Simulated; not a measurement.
Theory: DFT PBE, scalar-relativistic, plane waves, PAW. All cells share a 420 eV cutoff and Γ-centred k meshes spaced about 0.3 Å⁻¹ or finer (0.25 for metals, 2π included). No spin polarisation.

These are static total energies at zero pressure.

Compare these two cells of ScBSb3, each relaxed at this level.

1. Space group R-3 (No. 148), trigonal, a = 7.603 Å, c = 13.349 Å. Around Sc lie 1 B at 2.43 Å and 9 Sb at 3.07–3.22 Å; B has 1 B at 1.65 Å, 3 Sb at 2.42 Å and 1 Sc at 2.43 Å; around Sb lie 1 B at 2.42 Å, 3 Sc at 3.07–3.22 Å, 1 B at 3.10 Å and 2 Sb at 3.11 Å.

2. Space group P3m1 (No. 156), trigonal, a = 3.606 Å, c = 10.539 Å. Sc has 6 Sb at 2.99–3.04 Å and 6 Sc at 3.61 Å; around B lie 4 Sb at 2.24–2.26 Å; Sb on its first site has 1 B at 2.24 Å and 3 Sc at 2.99 Å; around Sb on its second site lie 3 B at 2.26 Å and 12 Sb at 3.61–3.74 Å; Sb on its third site has 3 Sc at 3.04 Å and 9 Sb at 3.61–3.72 Å.

Problem. Which form is favoured at zero pressure, and by what margin per atom?

Solution. Cell 1 is lower, by 150 meV/atom. Cell 1 has space group R-3 (No. 148), 22.3 Å³/atom and no gap on its mesh; cell 2 has space group P3m1 (No. 156), 23.7 Å³/atom and no gap. The shortest distance is 1.65 Å (B–B) in cell 1 and 2.24 Å (B–Sb) in cell 2. Cell 1 holds B–B pairs (shortest 1.65 Å); in cell 2 the shortest B–B distance is 3.61 Å. Both come from trial cells of a structure search.

Weakly bound directions are ill-defined at this level, which has no dispersion term (P3m1), and this can change margins and order among such cells. These runs have no spin–orbit coupling, which can matter for Sb. Trial moments fell under 0.15 μB along the way in R-3 and P3m1; another start might hold them. Cells relaxed within their symmetry can be saddle points.

Wall-clock times, where recorded: PBE single point (2 runs, 5 to 10 atoms), 26 to 29 s each on one thread; PBE cell relaxation (2 runs, 5 to 10 atoms), 4.2 to 5.4 min each on one thread; PBE phonon run, 14 min on 3 threads. They ran on Arm Neoverse V2. Launch command of the longest: `dft run input.yaml --threads 3 --pin off --max-ram 7680MiB --backend cpu --events-out ev --progress --plain --runs-dir out`. Each time covers all that its run computed. The hosts were shared, so the times are rough. The program was a development build.
